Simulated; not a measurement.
**Relaxing titanium (simple cubic)**

The calculation used DFT, PBE, plane waves (420 eV) with PAW, scalar-relativistic.

k-point mesh 12×12×12, Fermi-Dirac smearing 0.1 eV, no spin polarisation. Cell and atoms relax.

Starting structure:

```
CELL_PARAMETERS angstrom
2.67171 0.00000 0.00000
0.00000 2.67171 0.00000
0.00000 0.00000 2.67171
ATOMIC_POSITIONS crystal
Ti 0.00000 0.00000 0.00000
```

The pressure at the start is -2.2 GPa. By how much does the volume change?

From 19.07 to 18.50 Å³ per atom, -3.0 %. The final cell has a = 2.645 Å.

How much energy does the relaxation gain?

4.0 meV per atom.

The PBE relaxation behind this needed 5.2 s of wall time on one thread of Intel Xeon Platinum 8259CL (Skylake/Cascade Lake). The host was shared, and the program was a development build.
